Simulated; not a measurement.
All numbers below come from DFT PBE, scalar-relativistic, plane waves, PAW. All cells share a 420 eV cutoff and Γ-centred k meshes spaced at most about 0.3 Å⁻¹ (about 0.25 or finer for metals, 2π included). No spin polarisation.

Temperature and zero-point effects are left out.

Two forms of SiPbS₃ were relaxed alike.

A.

Space group P4/mmm (No. 123). a = 3.517 Å, b = 3.517 Å, c = 10.031 Å, α = 90.00°, β = 90.00°, γ = 90.00°
| atom | site | symmetry | x | y | z |
| --- | --- | --- | --- | --- | --- |
| Si | 1d | 4/mmm | 0.5000 | 0.5000 | 0.5000 |
| Pb | 1a | 4/mmm | 0.0000 | 0.0000 | 0.0000 |
| S | 2g | 4mm | 0.0000 | 0.0000 | 0.7227 |
| S | 1b | 4/mmm | 0.0000 | 0.0000 | 0.5000 |

B.

Space group Pm-3m (No. 221). a = 5.136 Å, b = 5.136 Å, c = 5.136 Å, α = 90.00°, β = 90.00°, γ = 90.00°
| atom | site | symmetry | x | y | z |
| --- | --- | --- | --- | --- | --- |
| Si | 1b | m-3m | 0.5000 | 0.5000 | 0.5000 |
| Pb | 1a | m-3m | 0.0000 | 0.0000 | 0.0000 |
| S | 3d | 4/mm.m | 0.5000 | 0.0000 | 0.0000 |

Problem. Which form is favoured at zero pressure, and by what margin per atom?

Solution. A is lower, by 0.33 eV/atom. A has space group P4/mmm (No. 123), 24.8 Å³/atom and no gap on its mesh; B has the cubic perovskite type, space group Pm-3m (No. 221), 27.1 Å³/atom and no gap. Counting S atoms around Pb and Si (those within 1.25 times the shortest such distance or 1.15 times the sum of covalent radii; the shortest distance is added where it is long for a bond), A has Si 4, Pb 2 and B has Si 12 from 3.6 Å, Pb 6. A holds S–S units of three or more atoms (shortest 2.23 Å); in B the shortest S–S distance is 3.63 Å. The denser one is the lower, and pressure would at first widen the difference. Even the lower one lies +0.55 eV/atom against the reference forms of the elements (uncorrected), so neither is stable at this level. Both come from invented guesses. The lowest form computed isn't among them: it has space group R3m (No. 160), 41.7 Å³/atom and lies 0.81 eV/atom below the best shown.

Spin–orbit coupling, which can matter for Pb, is left out. The zero gap of Pm-3m may come from the functional, which often closes small gaps. Cells relaxed within their symmetry can be saddle points. Some candidate types were left out of the draw beforehand, so a known form may be missing.
